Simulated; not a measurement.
## PbSe: a two-dimensional sheet

The cell was found from a structure generator's guess, not taken from experiment.

These are results of DFT PBE, scalar-relativistic, plane waves, PAW, not measurements. Plane waves to 420 eV, a k mesh through Γ of 12×12×1 on the computed 2-atom cell and Gaussian smearing (0.02 eV); no spin polarisation.

The sheet is periodic along a and b; c holds vacuum.

```
Pb Se
1.0
     4.08745    0.00000    0.00000
    -2.04372    3.53984    0.00000
     0.00000    0.00000   26.41022
Pb Se
1 1
Direct
  0.00000 0.00000 0.27365
  0.66667 0.33333 0.33218
```

Formation energies are uncorrected and refer to the elements' standard structures at the same level.

```json
{"Layer group": "p3m1 (No. 69)", "In-plane cell": "a = 4.087 Å, b = 4.087 Å, γ = 120.0°", "Area per atom": "7.23 Å²", "Thickness between the outermost nuclei": "1.55 Å", "Formation energy": "−0.338 eV/atom", "Band gap over mesh and path": "1.86 eV", "Löwdin character of the top 1 eV of the valence band": "Se 4p 69 %, Pb 6p 22 %, Pb 6s 7 %", "Löwdin character of the lowest 1 eV of the conduction band": "Pb 6p 58 %, Se 4p 31 %, unprojected 5 %", "Bader charges (e)": "Pb1 0.62, Se2 -0.62"}
```

Levels along Γ–M–K–Γ, in eV from a zero inside the gap, sorted by energy at each point. Points in fractions of the primitive reciprocal vectors: Γ (0.000 0.000 0.000), M (0.500 0.000 0.000), K (0.333 0.333 0.000).
```tsv
point	k (1/Å, with 2π)	band 12	band 13	band 14	band 15	band 16	band 17	band 18
Γ	0.000	-7.53	-1.04	-1.04	-1.03	0.93	3.49	3.81
-	0.127	-7.53	-1.38	-1.10	-0.96	1.18	3.49	3.59
-	0.254	-7.54	-1.96	-1.26	-0.94	1.55	3.07	3.79
-	0.380	-7.59	-2.52	-1.47	-0.96	1.55	3.00	4.01
-	0.507	-7.70	-2.92	-1.68	-1.09	1.38	3.10	4.03
-	0.634	-7.85	-3.13	-1.86	-1.34	1.34	3.08	4.01
-	0.761	-8.00	-3.19	-1.97	-1.59	1.40	2.96	3.98
M	0.887	-8.06	-3.19	-2.01	-1.70	1.45	2.90	3.96
-	0.961	-8.06	-3.19	-2.08	-1.69	1.50	2.93	3.87
-	1.034	-8.06	-3.20	-2.23	-1.67	1.64	3.04	3.64
-	1.107	-8.06	-3.22	-2.38	-1.66	1.76	3.23	3.38
-	1.180	-8.07	-3.29	-2.46	-1.66	1.82	3.17	3.46
-	1.254	-8.07	-3.38	-2.48	-1.69	1.80	3.06	3.68
-	1.327	-8.08	-3.46	-2.45	-1.72	1.75	3.03	3.82
K	1.400	-8.09	-3.49	-2.42	-1.75	1.73	3.02	3.87
-	1.546	-8.06	-3.35	-2.55	-1.62	1.82	2.99	3.77
-	1.693	-7.94	-2.98	-2.75	-1.35	1.94	2.97	3.61
-	1.839	-7.78	-2.82	-2.44	-1.10	1.89	3.21	3.39
-	1.986	-7.63	-2.60	-1.87	-0.96	1.82	3.05	3.62
-	2.132	-7.55	-2.10	-1.40	-0.93	1.69	3.00	3.75
-	2.278	-7.53	-1.46	-1.12	-0.96	1.25	3.44	3.59
Γ	2.425	-7.53	-1.04	-1.04	-1.03	0.93	3.49	3.81
```

The last run used a 12×12×1 mesh for its 2-atom cell and Gaussian smearing of 0.02 eV. Spin–orbit coupling, which can matter for Pb, is left out. Kohn–Sham gaps at this level usually fall short of measured ones. The missing spin–orbit coupling can work the other way here. The reference form of Se is held partly by dispersion forces, which this level lacks.

Run time: one of the runs behind this, the PBE single point (2 atoms in its input), took 43 s on one thread of Intel Xeon Platinum 8488C (Sapphire Rapids), with a peak memory of 0.67 GiB. Launch command: `dft run input.yaml --threads 1 --pin off --max-ram 2048MiB --backend cpu --events-out ev --progress --plain --runs-dir out`. The host was shared, so the time is rough. The program was a development build.
